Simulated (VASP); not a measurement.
# BP in VASP: a series of runs

The runs below take BP through single point, with LDA.

All numbers are computed with VASP 6.6.1; they aren't measurements. Logs are shortened: lines on timing, memory, paths and dates and some standing lists are left out, and cuts for length are marked.

### 1 The structure

The cell holds a slab with vacuum, 2 atoms: a = 3.179 Å, b = 3.179 Å, c = 28.000 Å, α = 90.00°, β = 90.00°, γ = 120.00°.

The cell was built by a generator and needn't be a form met in nature.

### 2 Single point, LDA

INCAR reads:

```
PREC = Accurate ; ENCUT = 520
EDIFF = 1E-6 ; ISMEAR = 0
SIGMA = 0.02 ; LREAL = False
LASPH = True ; NELM = 80
ALGO = Fast ; ISIF = 2
LWAVE = False ; LCHARG = False
LDIPOL = True ; IDIPOL = 3
DIPOL = 0.5 0.5 0.500 ; GGA = CA
NBANDS = 11
```

KPOINTS reads:

```
Automatic mesh
0
Gamma
  12 12 1
```

POSCAR reads:

```
BP
1.0
    3.1791399240      0.0000000000      0.0000000000
   -1.5895699620      2.7532159363      0.0000000000
    0.0000000000      0.0000000000     28.0000000000
B P
1 1
Direct
    0.3333333333      0.6666666667      0.5000000000
    0.6666666667      0.3333333333      0.5000000000
```

Potentials or basis: VASP PAW LDA potentials, release 64 (B, P).

Command:

```
cat potpaw_LDA.64/B/POTCAR potpaw_LDA.64/P/POTCAR > POTCAR
mpirun -np 1 vasp_std > vasp.out
```

OUTCAR:

```text
PREC = Accurate
   ENCUT = 520
   EDIFF = 1E-6
   ISMEAR = 0
   LREAL = False
   LASPH = True
   NELM = 80
   ISIF = 2
   GGA = CA

 ion  position               nearest neighbor table
   1  0.333  0.667  0.500-   2 1.84   2 1.84   2 1.84
   2  0.667  0.333  0.500-   1 1.84   1 1.84   1 1.84

  LATTYP: Found a hexagonal cell.
 ALAT       =     3.1791399240
 C/A-ratio  =     8.8074135362

  Lattice vectors:

 A1 = (   3.1791399240,   0.0000000000,   0.0000000000)
 A2 = (  -1.5895699620,   2.7532159363,   0.0000000000)
 A3 = (   0.0000000000,   0.0000000000,  28.0000000000)

Analysis of symmetry for initial positions (statically):
=====================================================================
 Subroutine PRICEL returns:
 Original cell was already a primitive cell.

 Routine SETGRP: Setting up the symmetry group for a
 hexagonal supercell.

 Subroutine GETGRP returns: Found 12 space group operations
 (whereof 12 operations were pure point group operations)
 out of a pool of 24 trial point group operations.

The static configuration has the point symmetry D_3h.

Analysis of symmetry for dynamics (positions and initial velocities):
=====================================================================
 Subroutine PRICEL returns:
 Original cell was already a primitive cell.

 Routine SETGRP: Setting up the symmetry group for a
 hexagonal supercell.

 Subroutine GETGRP returns: Found 12 space group operations
 (whereof 12 operations were pure point group operations)
 out of a pool of 24 trial point group operations.

The dynamic configuration has the point symmetry D_3h.

 Subroutine INISYM returns: Found 12 space group operations
 (whereof 12 operations are pure point group operations),
 and found     1 'primitive' translations

----------------------------------------------------------------------------------------

                                     Primitive cell

  volume of cell :     245.0800

  direct lattice vectors                    reciprocal lattice vectors
     3.179139924  0.000000000  0.000000000     0.314550483  0.181605806  0.000000000
    -1.589569962  2.753215936  0.000000000     0.000000000  0.363211613  0.000000000
     0.000000000  0.000000000 28.000000000     0.000000000  0.000000000  0.035714286

  length of vectors
     3.179139924  3.179139924 28.000000000     0.363211613  0.363211613  0.035714286

  position of ions in fractional coordinates (direct lattice)
     0.333333333  0.666666667  0.500000000
     0.666666667  0.333333333  0.500000000

  ion indices of the primitive-cell ions
   primitive index   ion index
                 1           1
                 2           2

[... 85 lines left out ...]
     AMIX_MAG =   1.60;   BMIX_MAG =  1.00
  volume/ion in A,a.u.               =     122.54       826.94
  Fermi-wavevector in a.u.,A,eV,Ry     =   0.523201  0.988707  3.724454  0.273740
  Thomas-Fermi vector in A             =   1.542369
   LORBIT       =      0    0 simple, 1 ext, 2 COOP (PROOUT), +10 PAW based schemes
   GGA     = CA    functional components
   LHFCALC =     F    Hartree Fock is set to
   AEXX    =    0.0000 exact exchange contribution
   IVDW    =     0    specifies the selected vdW correction
   LEPSILON=     F    determine dielectric tensor
   LRPA    =     F    only Hartree local field effects (RPA)
 non-spin polarized calculation
 RMM-DIIS sequential band-by-band and
 Gauss-broadening in eV      SIGMA  =   0.02
  energy-cutoff  :      520.00
  volume of cell :      245.08
 maximum number of plane-waves:      6631
 NGX is ok and might be reduce to    24
   NGX = 11   NGY = 11   NGZ =105

 dipolmoment           0.000000      0.000000      0.000000 electrons x Angstroem

 number of electron       8.0000000 magnetization

 dipolmoment           0.000000      0.000000     -0.000000 electrons x Angstroem

 Free energy of the ion-electron system (eV)
  ---------------------------------------------------
  ext. energy  EPLUGINS =         0.00000000
  ---------------------------------------------------
  free energy    TOTEN  =       -13.35279631 eV

  energy without entropy =      -13.35279631  energy(sigma->0) =      -13.35279631

 E-fermi :  -3.9648     XC(G=0):  -1.6005

 val. band max:       -4.0936083585   @ k =   0.3333   0.3333   0.0000
 cond. band min:      -3.2775056011   @ k =   0.3333   0.3333   0.0000
 fundamental gap:      0.8161027574
 Fermi energy:        -3.9647624869

 k-point     1 :       0.0000    0.0000    0.0000
  band No.  band energies     occupation
      1     -17.8723      2.00000
      2      -8.4093      2.00000
      3      -5.7451      2.00000
      4      -5.7451      2.00000
      5      -0.3931      0.00000
      6       0.6095      0.00000
      7       0.6095      0.00000
      8       0.9266      0.00000
      9       1.1805      0.00000
     10       1.5700      0.00000
     11       1.8369      0.00000
[... 239 lines left out ...]
 k-point    19 :       0.3333    0.3333    0.0000
  band No.  band energies     occupation
      1     -14.3610      2.00000
      2     -11.9553      2.00000
      3     -10.5334      2.00000
      4      -4.0936      2.00000
      5      -3.2775      0.00000
      6       2.1078      0.00000
      7       3.2632      0.00000
      8       4.3031      0.00000
      9       5.6503      0.00000
     10       6.7235      0.00000
     11       6.8229      0.00000

------------------------ aborting loop because EDIFF is reached ----------------------------------------

 vacuum level on the upper side and lower side of the slab       (xc-potential included)        -0.008        -0.008

  FORCE on cell =-STRESS in cart. coord.  units (eV):
  Direction    XX          YY          ZZ          XY          YZ          ZX
  --------------------------------------------------------------------------------------
  -------------------------------------------------------------------------------------
  Total       -0.0396417     -0.0396417     -0.0116932      0.0000000      0.0000000     -0.0000000
  in kB       -0.2591523     -0.2591523     -0.0764429      0.0000000      0.0000000     -0.0000000
  external PRESSURE =      -0.1982492 kB  Pullay stress =       0.0000000 kB

 VOLUME and BASIS-vectors are now :
 -----------------------------------------------------------------------------
  energy-cutoff  :      520.00
  volume of cell :      245.08
      direct lattice vectors                 reciprocal lattice vectors
     3.179139924  0.000000000  0.000000000     0.314550483  0.181605806  0.000000000
    -1.589569962  2.753215936  0.000000000     0.000000000  0.363211613  0.000000000
     0.000000000  0.000000000 28.000000000     0.000000000  0.000000000  0.035714286

 POSITION                                       TOTAL-FORCE (eV/Angst)
 -----------------------------------------------------------------------------------
     -0.00000      1.83548     14.00000         0.000000      0.000000      0.000000
      1.58957      0.91774     14.00000        -0.000000     -0.000000      0.000000
 -----------------------------------------------------------------------------------
    total drift:                               -0.000000      0.000000      0.000000

  FREE ENERGIE OF THE ION-ELECTRON SYSTEM (eV)
  ---------------------------------------------------
  free  energy   TOTEN  =       -13.3527963076 eV

  energy  without entropy=      -13.3527963076  energy(sigma->0) =      -13.35279631

 vacuum level on the upper side and lower side of the slab         1.178         1.178
```

Run time: 48 s. Hardware: 1 thread of Intel Xeon Platinum 8488C (Sapphire Rapids), shared host; peak memory 0.27 GiB.

What came out:

```
Free energy            : -13.3528 eV
Band gap on the k mesh : 0.82 eV, direct
```

LDA gaps usually lie below the measured ones, often by a third to a half.

### 3 Single point, LDA

INCAR reads:

```
SYSTEM = BP
  PREC = Accurate
  ENCUT = 520
  EDIFF = 1E-6
  ISMEAR = 0
  SIGMA = 0.02
  LREAL = .FALSE.
  LASPH = .TRUE.
  NELM = 100
  ALGO = Normal
  ISIF = 2
  LWAVE = .FALSE.
  LCHARG = .FALSE.
  LDIPOL = .TRUE.
  IDIPOL = 3
  DIPOL = 0.5 0.5 0.500
  NBANDS = 11
```

KPOINTS reads:

```
Automatic mesh
0
G
  12 12 1
  0 0 0
```

POSCAR reads:

```
BP
1.0
    3.1793432171      0.0000000000      0.0000000000
   -1.5896716086      2.7533919934      0.0000000000
    0.0000000000      0.0000000000     28.0000000000
B P
1 1
Direct
    0.3333333333      0.6666666667      0.4999979402
    0.6666666667      0.3333333333      0.5000020598
```

Potentials or basis: VASP PAW LDA potentials, release 64 (B, P).

Command:

```
cat potpaw_LDA.64/B/POTCAR potpaw_LDA.64/P/POTCAR > POTCAR
mpirun -np 1 vasp_std > vasp.out
```

OUTCAR:

```text
SYSTEM = BP
   PREC = Accurate
   ENCUT = 520
   EDIFF = 1E-6
   ISMEAR = 0
   LREAL = .FALSE.
   LASPH = .TRUE.
   NELM = 100
   ISIF = 2

 ion  position               nearest neighbor table
   1  0.333  0.667  0.500-   2 1.84   2 1.84   2 1.84
   2  0.667  0.333  0.500-   1 1.84   1 1.84   1 1.84

  LATTYP: Found a hexagonal cell.
 ALAT       =     3.1793432171
 C/A-ratio  =     8.8068503738

  Lattice vectors:

 A1 = (   3.1793432171,   0.0000000000,   0.0000000000)
 A2 = (  -1.5896716086,   2.7533919934,   0.0000000000)
 A3 = (   0.0000000000,   0.0000000000,  28.0000000000)

Analysis of symmetry for initial positions (statically):
=====================================================================
 Subroutine PRICEL returns:
 Original cell was already a primitive cell.

 Routine SETGRP: Setting up the symmetry group for a
 hexagonal supercell.

 Subroutine GETGRP returns: Found 12 space group operations
 (whereof 12 operations were pure point group operations)
 out of a pool of 24 trial point group operations.

The static configuration has the point symmetry D_3h.

Analysis of symmetry for dynamics (positions and initial velocities):
=====================================================================
 Subroutine PRICEL returns:
 Original cell was already a primitive cell.

 Routine SETGRP: Setting up the symmetry group for a
 hexagonal supercell.

 Subroutine GETGRP returns: Found 12 space group operations
 (whereof 12 operations were pure point group operations)
 out of a pool of 24 trial point group operations.

The dynamic configuration has the point symmetry D_3h.

 Subroutine INISYM returns: Found 12 space group operations
 (whereof 12 operations are pure point group operations),
 and found     1 'primitive' translations

----------------------------------------------------------------------------------------

                                     Primitive cell

  volume of cell :     245.1114

  direct lattice vectors                    reciprocal lattice vectors
     3.179343217  0.000000000  0.000000000     0.314530370  0.181594194  0.000000000
    -1.589671609  2.753391993  0.000000000     0.000000000  0.363188388  0.000000000
     0.000000000  0.000000000 28.000000000     0.000000000  0.000000000  0.035714286

  length of vectors
     3.179343217  3.179343217 28.000000000     0.363188388  0.363188388  0.035714286

  position of ions in fractional coordinates (direct lattice)
     0.333333333  0.666666667  0.499997940
     0.666666667  0.333333333  0.500002060

  ion indices of the primitive-cell ions
   primitive index   ion index
                 1           1
                 2           2

----------------------------------------------------------------------------------------

 KPOINTS: Automatic mesh

Automatic generation of k-mesh.
 Grid dimensions read from file:
 generate k-points for:   12   12    1

 Generating k-lattice:

  Cartesian coordinates                     Fractional coordinates (reciprocal lattice)
     0.026210864  0.015132850  0.000000000     0.083333333 -0.000000000  0.000000000
     0.000000000  0.030265699  0.000000000     0.000000000  0.083333333  0.000000000
     0.000000000  0.000000000  0.035714286     0.000000000  0.000000000  1.000000000

[... 36 lines left out ...]
   dimension x,y,z NGXF=    48 NGYF=   48 NGZF=  420
   ions per type =               1   1
   NGX,Y,Z   is equivalent  to a cutoff of  12.55, 12.55, 12.47 a.u.
   NGXF,Y,Z  is equivalent  to a cutoff of  25.10, 25.10, 24.94 a.u.
 SYSTEM =  BP
   PREC   = accura    normal or accurate (medium, high low for compatibility)
   ISTART =      0    job   : 0-new  1-cont  2-samecut
   ICHARG =      2    charge: 1-file 2-atom 10-const
   ISPIN  =      1    spin polarized calculation?
   LNONCOLLINEAR =      F non collinear calculations
   LSORBIT =      F    spin-orbit coupling
   LASPH  =      T    aspherical Exc in radial PAW
   ENCUT  =  520.0 eV  38.22 Ry    6.18 a.u.   5.91  5.91 52.06*2*pi/ulx,y,z
   NELM   =    100;   NELMIN=  2; NELMDL= -5     # of ELM steps
   EDIFF  = 0.1E-05   stopping-criterion for ELM
   LREAL  =      F    real-space projection
   EDIFFG = 0.1E-04   stopping-criterion for IOM
   NSW    =      0    number of steps for IOM
   IBRION =     -1    ionic relax: 0-MD 1-quasi-New 2-CG
   NFREE  =      0    steps in history (QN), initial steepest desc. (CG)
   ISIF   =      2    stress and relaxation
   ISYM   =      2    0-nonsym 1-usesym 2-fastsym
   POTIM  = 0.5000    time-step for ionic-motion
   TEBEG  =    0.0;   TEEND  =   0.0 temperature during run
   PSTRESS=    0.0 pullay stress
   NELECT =       8.0000    total number of electrons
   NUPDOWN=      -1.0000    fix difference up-down
   EMIN   =  10.00;   EMAX   =-10.00  energy-range for DOS
   EFERMI =   0.00;   METHOD = LEGACY
   ISMEAR =     0;   SIGMA  =   0.02  broadening in eV -4-tet -1-fermi 0-gaus
   EFERMI_NEDOS =   21; number of points for ismear=-14 and -15
   IALGO  =     38    algorithm
   IMIX   =      4    mixing-type and parameters
     AMIX     =   0.40;   BMIX     =  1.00
     AMIX_MAG =   1.60;   BMIX_MAG =  1.00
  volume/ion in A,a.u.               =     122.56       827.05
  Fermi-wavevector in a.u.,A,eV,Ry     =   0.523179  0.988665  3.724136  0.273716
  Thomas-Fermi vector in A             =   1.542336
   LORBIT       =      0    0 simple, 1 ext, 2 COOP (PROOUT), +10 PAW based schemes
   GGA     = CA    functional components
   LHFCALC =     F    Hartree Fock is set to
   AEXX    =    0.0000 exact exchange contribution
   IVDW    =     0    specifies the selected vdW correction
   LEPSILON=     F    determine dielectric tensor
   LRPA    =     F    only Hartree local field effects (RPA)
 non-spin polarized calculation
 Gauss-broadening in eV      SIGMA  =   0.02
  energy-cutoff  :      520.00
  volume of cell :      245.11
 maximum number of plane-waves:      6631
 NGX is ok and might be reduce to    24
   NGX = 11   NGY = 11   NGZ =105

 number of electron       8.0000000 magnetization

 dipolmoment           0.000000      0.000000     -0.000145 electrons x Angstroem

 Free energy of the ion-electron system (eV)
  ---------------------------------------------------
  ext. energy  EPLUGINS =         0.00000000
  ---------------------------------------------------
  free energy    TOTEN  =       -13.35279245 eV

  energy without entropy =      -13.35279245  energy(sigma->0) =      -13.35279245

 E-fermi :  -3.9746     XC(G=0):  -1.5878

 val. band max:       -4.0939499861   @ k =   0.3333   0.3333   0.0000
 cond. band min:      -3.2782131548   @ k =   0.3333   0.3333   0.0000
 fundamental gap:      0.8157368313
 Fermi energy:        -3.9745998967

 k-point     1 :       0.0000    0.0000    0.0000
  band No.  band energies     occupation
      1     -17.8720      2.00000
      2      -8.4090      2.00000
      3      -5.7461      2.00000
      4      -5.7461      2.00000
      5      -0.3928      0.00000
      6       0.6083      0.00000
      7       0.6083      0.00000
      8       0.9271      0.00000
      9       1.2049      0.00000
     10       1.6178      0.00000
     11       1.7134      0.00000
[... 239 lines left out ...]
 k-point    19 :       0.3333    0.3333    0.0000
  band No.  band energies     occupation
      1     -14.3613      2.00000
      2     -11.9559      2.00000
      3     -10.5334      2.00000
      4      -4.0939      2.00000
      5      -3.2782      0.00000
      6       2.1075      0.00000
      7       3.2617      0.00000
      8       4.3018      0.00000
      9       5.6485      0.00000
     10       6.7220      0.00000
     11       6.8217      0.00000

------------------------ aborting loop because EDIFF is reached ----------------------------------------

 vacuum level on the upper side and lower side of the slab       (xc-potential included)        -0.009        -0.006

  FORCE on cell =-STRESS in cart. coord.  units (eV):
  Direction    XX          YY          ZZ          XY          YZ          ZX
  --------------------------------------------------------------------------------------
  -------------------------------------------------------------------------------------
  Total       -0.0490518     -0.0490518     -0.0090373      0.0000000      0.0000000      0.0000000
  in kB       -0.3206285     -0.3206285     -0.0590725      0.0000000      0.0000000      0.0000000
  external PRESSURE =      -0.2334431 kB  Pullay stress =       0.0000000 kB

 VOLUME and BASIS-vectors are now :
 -----------------------------------------------------------------------------
  energy-cutoff  :      520.00
  volume of cell :      245.11
      direct lattice vectors                 reciprocal lattice vectors
     3.179343217  0.000000000  0.000000000     0.314530370  0.181594194  0.000000000
    -1.589671609  2.753391993  0.000000000     0.000000000  0.363188388  0.000000000
     0.000000000  0.000000000 28.000000000     0.000000000  0.000000000  0.035714286

 POSITION                                       TOTAL-FORCE (eV/Angst)
 -----------------------------------------------------------------------------------
     -0.00000      1.83559     13.99994         0.000000     -0.000000      0.000000
      1.58967      0.91780     14.00006        -0.000000      0.000000      0.000000
 -----------------------------------------------------------------------------------
    total drift:                               -0.000000      0.000000     -0.017718

  FREE ENERGIE OF THE ION-ELECTRON SYSTEM (eV)
  ---------------------------------------------------
  free  energy   TOTEN  =       -13.3527924451 eV

  energy  without entropy=      -13.3527924451  energy(sigma->0) =      -13.35279245

 vacuum level on the upper side and lower side of the slab         1.173         1.176
```

It took 39 s on 1 thread of Intel Xeon Platinum 8488C (Sapphire Rapids), shared host; peak memory 0.27 GiB.

What came out:

```
Free energy            : -13.3528 eV
Band gap on the k mesh : 0.82 eV, direct
```
